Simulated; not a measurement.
An input:

```yaml
crystal:
  lattice:
    - [3.1025165284, 0.0, 0.0]
    - [0.0, 3.1025165284, 0.0]
    - [0.0, 0.0, 3.1025165284]
  atoms:
    - { symbol: Mn, position: [0.0, 0.0, 0.0], spin: 3.833, spin_axis: [0, 0, 1] }
    - { symbol: Mn, position: [0.5, 0.5, 0.5], spin: -3.833, spin_axis: [0, 0, 1] }
hamiltonian:
  xc: r2scan
  pseudopotentials:
    kind: paw_fr
    paw:
      Mn: "pseudopotentials/Mn.paw"
basis:
  ecutwfc: 500
  fft_grid_basis: typed
kpoints:
  mp_grid: { grid: [10, 10, 10], shift: [0, 0, 0] }
magnetization:
  noncollinear: true
  spin_orbit: true
scf:
  occupations: { method: fermi_dirac, width: 0.05 }
output:
  write_density: true
  write_potential: true
  elf: true
  volumetric_format: npy
```

and its output:

```
Engine: dft, x86_64-unknown-linux-gnu
Pseudopotentials: kind: paw_fr
Pseudopotential: Mn, paw_fr, valence charge 15, recommended cutoff 500 eV (meta_gga) 
Functional definition: r2SCAN
  parameter k0 = 0.174
  parameter k1 = 0.065
  parameter a1 = 4.9479
  exchange = r2scan_x(k0 = k0, k1 = k1, a1 = a1)
  correlation = r2scan_c
Crystal: 2 atoms, lattice volume = 29.864 Å³
Basis set: ecut = 500 eV, 739 PW (Γ), exchange–correlation on 96×96×96 points (64 copies of the dense FFT grid, shifted against one another)
Bands: 38, of which v1, the nominal top of the filled ones, is band 30 counted from 1 (29 counted from 0)
Symmetry: 16 space group operations + 16 with time reversal
Magnetic group: BNS 128.410 (UNI 1070), of the structure as read, at distance tolerance 3.1e-5 Å
k-points: 126 of 1000
Projection manifold: j_resolved (fully-relativistic pseudo-atomic orbitals)
Non-local potential: Mn, projectors of the file, l = 0: 3, l = 1: 4, l = 2: 6, l = 3: 2
PAW form: soft (Blöchl's): semilocal exchange-correlation on the pseudo side does not see the compensation charge
PAW frozen core: Mn, regenerated for the run's functional (the file was generated under x = pbe(κ = 0.804, μ = 0.2195149727645171), c = pbe(β = 0.06672455060314922))
PAW one-centre angular grid: Mn, 590 points (default); XC on 224 Gauss nodes
Initial density: superposition of atomic densities (chi_scale 0.1, normalization cell)
Starting moments: Σ|m| = 7.666 μB on 2 of 2 sites
Initial wavefunctions: pseudopotential atomic-orbital guess
Functional: x = r2scan, c = r2scan; τ floored in thin density (d = 2e-4 eV/Å³)
iter 1 solved again at ethr=6.70e-4 eV; its pass at ethr=3.10e-3 eV (dr2=2.01e-1 eV) is discarded
SCF iter   1: F=—  HF=-7804.646436 eV  |F-HF|=—  |Δ(HF+E_count)|=         —  Δρ=4.39e-2  dr2=2.06e-1  dr2_τ=3.53e-2  dr2_m=1.32e-1  ethr=6.70e-4  |M|=6.56e-16 ∫|m|=7.51e0 μB  |m|>n=0.0e0 m-floor=0.0e0 τ_xc=0.0e0  β_m=1.00  ⟨swp⟩=1.1  Hψ=30406  notcnv=0
SCF iter   2: F=—  HF=-7805.366482 eV  |F-HF|=—  |Δ(HF+E_count)|=   7.20e-1  Δρ=2.06e-2  dr2=5.26e-2  dr2_τ=7.96e-4  dr2_m=2.90e-2  ethr=6.70e-4  |M|=4.30e-16 ∫|m|=7.83e0 μB  |m|>n=0.0e0 m-floor=0.0e0 τ_xc=3.5e-3  β_m=1.00  ⟨swp⟩=3.0  Hψ=9757  notcnv=0  κ⁻¹=1.0e0(r=1)
SCF iter   3: F=—  HF=-7805.465451 eV  |F-HF|=—  |Δ(HF+E_count)|=   9.90e-2  Δρ=8.94e-3  dr2=9.69e-3  dr2_τ=1.46e-4  dr2_m=4.04e-3  ethr=1.75e-4  |M|=1.92e-16 ∫|m|=7.93e0 μB  |m|>n=0.0e0 m-floor=0.0e0 τ_xc=2.6e-3  β_m=1.00  ⟨swp⟩=3.0  Hψ=10574  notcnv=0  defer=42  κ⁻¹=1.6e-2(r=2)
SCF iter   4: F=—  HF=-7805.583036 eV  |F-HF|=—  |Δ(HF+E_count)|=   1.18e-1  Δρ=2.94e-3  dr2=1.09e-3  dr2_τ=3.67e-5  dr2_m=5.90e-4  ethr=3.23e-5  |M|=2.00e-16 ∫|m|=7.98e0 μB  |m|>n=0.0e0 m-floor=0.0e0 τ_xc=2.0e-3  β_m=1.00  ⟨swp⟩=2.5  Hψ=9733  notcnv=0  defer=54  κ⁻¹=2.8e-4(r=3)
SCF iter   5: F=—  HF=-7805.666192 eV  |F-HF|=—  |Δ(HF+E_count)|=   8.32e-2  Δρ=1.79e-3  dr2=4.75e-4  dr2_τ=1.69e-5  dr2_m=2.20e-4  ethr=3.62e-6  |M|=3.53e-16 ∫|m|=8.01e0 μB  |m|>n=0.0e0 m-floor=0.0e0 τ_xc=1.8e-3  β_m=0.30  ⟨swp⟩=2.0  Hψ=9002  notcnv=0  defer=54
Mixer restart at iter 5: flushing history
spin-set hold released at iteration 5 (site moments contracting): the magnetisation degrees of freedom join the quasi-Newton model from the next iteration; the mixer history was flushed
SCF iter   6: F=—  HF=-7805.714129 eV  |F-HF|=—  |Δ(HF+E_count)|=   4.79e-2  Δρ=2.13e-3  dr2=1.31e-4  dr2_τ=1.29e-5  dr2_m=3.10e-4  ethr=1.58e-6  |M|=6.29e-16 ∫|m|=8.02e0 μB  |m|>n=0.0e0 m-floor=0.0e0 τ_xc=1.6e-3  β_m=0.30  ⟨swp⟩=2.0  Hψ=8972  notcnv=0  defer=54  κ⁻¹=1.0e0(r=1)
SCF iter   7: F=—  HF=-7805.747947 eV  |F-HF|=—  |Δ(HF+E_count)|=   3.38e-2  Δρ=2.32e-3  dr2=4.10e-5  dr2_τ=1.14e-5  dr2_m=3.68e-4  ethr=4.37e-7  |M|=7.91e-16 ∫|m|=8.03e0 μB  |m|>n=0.0e0 m-floor=0.0e0 τ_xc=1.5e-3  β_m=0.30  ⟨swp⟩=2.0  Hψ=8926  notcnv=0  defer=54  κ⁻¹=7.3e-3(r=2)
SCF iter   8: F=—  HF=-7805.736774 eV  |F-HF|=—  |Δ(HF+E_count)|=   1.12e-2  Δρ=2.49e-3  dr2=7.30e-5  dr2_τ=1.38e-5  dr2_m=4.24e-4  ethr=1.37e-7  |M|=6.14e-17 ∫|m|=8.03e0 μB  |m|>n=0.0e0 m-floor=0.0e0 τ_xc=1.5e-3  β_m=0.30  ⟨swp⟩=2.0  Hψ=8606  notcnv=0  defer=54  κ⁻¹=7.2e-3(r=3)
SCF iter   9: F=—  HF=-7805.761649 eV  |F-HF|=—  |Δ(HF+E_count)|=   2.49e-2  Δρ=3.82e-4  dr2=4.49e-6  dr2_τ=2.29e-7  dr2_m=1.00e-5  ethr=1.37e-7  |M|=1.41e-15 ∫|m|=8.06e0 μB  |m|>n=0.0e0 m-floor=0.0e0 τ_xc=1.4e-3  β_m=0.30  ⟨swp⟩=3.0  Hψ=12354  notcnv=0  defer=54  κ⁻¹=1.9e-4(r=4)
SCF iter  10: F=—  HF=-7805.760281 eV  |F-HF|=—  |Δ(HF+E_count)|=   1.37e-3  Δρ=3.32e-4  dr2=6.16e-6  dr2_τ=4.89e-8  dr2_m=7.55e-6  ethr=1.50e-8  |M|=2.84e-16 ∫|m|=8.06e0 μB  |m|>n=0.0e0 m-floor=0.0e0 τ_xc=1.4e-3  β_m=0.30  ⟨swp⟩=2.0  Hψ=8624  notcnv=0  defer=54  κ⁻¹=1.5e-4(r=5)
SCF iter  11: F=—  HF=-7805.762446 eV  |F-HF|=—  |Δ(HF+E_count)|=   2.17e-3  Δρ=2.51e-5  dr2=5.17e-8  dr2_τ=3.45e-9  dr2_m=4.31e-8  ethr=3.33e-10  |M|=9.21e-16 ∫|m|=8.07e0 μB  |m|>n=0.0e0 m-floor=0.0e0 τ_xc=1.3e-3  β_m=0.30  ⟨swp⟩=4.5  Hψ=23946  notcnv=0  κ⁻¹=1.3e-5(r=6)
SCF iter  12: F=-7805.762478 eV  HF=-7805.762478 eV  |F-HF|=1.70e-7  |Δ(HF+E_count)|=   3.20e-5  Δρ=8.89e-6  dr2=1.20e-9  dr2_τ=3.32e-10  dr2_m=5.41e-9  ethr=1.72e-10  |M|=1.25e-15 ∫|m|=8.07e0 μB  |m|>n=0.0e0 m-floor=0.0e0 τ_xc=1.3e-3  ⟨swp⟩=5.1  Hψ=16707  notcnv=0
SCF 1 converged in 12 iterations: F = -7805.762478 eV  dr2 = 1.20e-9
SCF converged after 12 iterations
Stability not checked: this state was not tested for a lower state beside it, because the mixer in use, unlike msr1, does not test its closes by its own steps (another_mixer; see scf.mixing.algorithm and scf.lower_state_search)
Magnetization: |M| = 0.0000 μB,  M = (+0.0000, -0.0000, -0.0000) μB
Absolute magnetization: 8.0700 μB (∫|m|, with the PAW one-centre terms)
  site 0: m = (+0.0000, -0.0000, +3.8281) μB, |m| = 3.8281 μB  (R = 1.11 Å)
  site 1: m = (-0.0000, -0.0000, -3.8281) μB, |m| = 3.8281 μB  (R = 1.11 Å)
Free energy (F): -7805.762478 eV
Harris-Foulkes:  -7805.762478 eV  (|F-HF|=1.70e-7)
Internal energy: -7805.745325 eV  (E = F + TS)
E sigma→0 (E₀):  -7805.753902 eV
Entropy (-TS):   -0.017153 eV (-8.576 meV/atom)
Fermi energy:    14.923267 eV
--- Per-component energies (eV) ---
  E_band       = -536.172131
  E_kinetic    = 598.393359
  E_local      = -3819.610766  (includes V_loc(G=0)·N_el)
  E_nonlocal   = 494.622570
  E_hartree    = 1560.868964
  E_xc         = -216.838140
  E_vxc        = -319.642854  (∫ρ·V_xc dr)
  E_paw        = -2622.208195  (= ΣΔE_a)
  E_vpaw       = -633.957125  (= ΣTr[D̂ρ^β])
  E_aug_tail   = -0.000009  (compensation charges beyond the density's cutoff)
  E_vtau       = 22.284814  (kinetic-family band-sum trace: ∫τ·v_τ [+ j·A + Jᵃ·Aᵃ] dr)
  E_ewald      = -3800.407178
  E_core_change = -0.565930  (= ΣΔE_core)
  E_smearing   = -0.017153  (= −TS)
  E_closure    = 0.000000  (closes the sum)
  Σ components = -7805.762478   (vs F -7805.762478, Δ=0.00e0)
--- Band table (eV; the first three rows and the last of 126) ---
  k-point 0: bands = ["-70.4761", "-70.4761", "-65.2033", "-65.2033", "-38.4107", "-38.4107", "-37.9962", "-37.9962", "-37.5038", "-37.5038", "-33.0092", "-33.0092", "-32.6011", "-32.6011", "-32.2483", "-32.2483", "6.1425", "6.1425", "9.9987", "9.9987", "9.9996", "9.9996", "11.7910", "11.7910", "11.8113", "11.8113", "11.8447", "11.8447", "15.7983", "15.7983", "15.7994", "15.7994", "16.9663", "16.9663", "16.9821", "16.9821", "17.0272", "17.0272"]
  k-point 1: bands = ["-70.4758", "-70.4758", "-65.2030", "-65.2030", "-38.4103", "-38.4103", "-37.9997", "-37.9997", "-37.5033", "-37.5033", "-33.0089", "-33.0089", "-32.6058", "-32.6058", "-32.2482", "-32.2482", "6.3230", "6.3230", "10.0472", "10.0472", "10.0593", "10.0593", "11.7563", "11.7563", "11.8017", "11.8017", "11.8389", "11.8389", "15.7492", "15.7492", "15.7770", "15.7770", "16.7917", "16.7917", "16.8404", "16.8404", "16.9713", "16.9713"]
  k-point 2: bands = ["-70.4750", "-70.4750", "-65.2024", "-65.2024", "-38.4091", "-38.4091", "-38.0090", "-38.0090", "-37.5021", "-37.5021", "-33.0084", "-33.0084", "-32.6180", "-32.6180", "-32.2478", "-32.2478", "6.8498", "6.8498", "10.1793", "10.1793", "10.2141", "10.2141", "11.6667", "11.6667", "11.7154", "11.7154", "11.8867", "11.8867", "15.5957", "15.5957", "15.6144", "15.6144", "16.4067", "16.4067", "16.4570", "16.4570", "16.9065", "16.9065"]
  k-point 125: bands = ["-70.4677", "-70.4677", "-65.1947", "-65.1947", "-38.4389", "-38.4389", "-38.0269", "-38.0269", "-37.5349", "-37.5349", "-33.0446", "-33.0446", "-32.6412", "-32.6412", "-32.2880", "-32.2880", "10.4605", "10.4605", "10.4714", "10.4714", "10.4847", "10.4847", "12.2909", "12.2909", "12.2927", "12.2927", "13.3193", "13.3193", "13.3265", "13.3265", "13.3358", "13.3358", "17.7358", "17.7358", "17.7358", "17.7358", "21.5120", "21.5120"]
```

Launched by

```sh
dft run input.yaml --threads 1 --pin off --max-ram 3584MiB --backend cpu --events-out ev --progress --plain --runs-dir out
```

On 1 thread of Intel(R) Xeon(R) Platinum 8259CL CPU @ 2.50GHz (Skylake/Cascade Lake) (shared host) this took about 150 s of wall time and 140 s of CPU time.
